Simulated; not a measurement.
Method: PBEsol, scalar-relativistic; no spin polarisation; PAW, 420 eV, Γ-centred 10×10×8 mesh, 0.05 eV Gaussian smearing. The datasets are the program's generated set soft_2.

The calculation on XCuSi, where X is one element, gave:

```json
{
 "Space group": "P-6m2 (No. 187)",
 "Conventional cell": "a = 4.072 Å, b = 4.072 Å, c = 4.088 Å, α = 90.00°, β = 90.00°, γ = 120.00°",
 "Volume": "19.56 Å³/atom",
 "Band gap": "zero (metallic)",
 "Density of states at the Fermi level": "1.4 states/(eV·atom)",
 "f electrons (orthogonalised atomic orbitals)": "X 0.49",
 "Formation energy from the elements (0 K, uncorrected)": "-0.65 eV/atom",
 "Bulk modulus (Birch–Murnaghan)": "121 GPa"
}
```

Sites: X on 1a, Cu on 1f, Si on 1d.

Problem. Which element is X?
A. Th
B. Ra
C. Ac
D. Pa

Solution. A. X is Th, so the compound is ThCuSi.

The start was a prototype's sites filled with these elements, not a measured cell.

No spin–orbit coupling, a notable omission for heavy elements. The cell is a metal with an odd number of electrons, and spin polarisation wasn't tried.

Wall time of the runs with 3 atoms in the input, where recorded: PBEsol fixed-volume relaxation (4 runs), 15 to 17 s each; PBEsol single point, 27 s. They ran on 4 threads (processor not recorded). This isn't a like-for-like benchmark. The program was a development build.
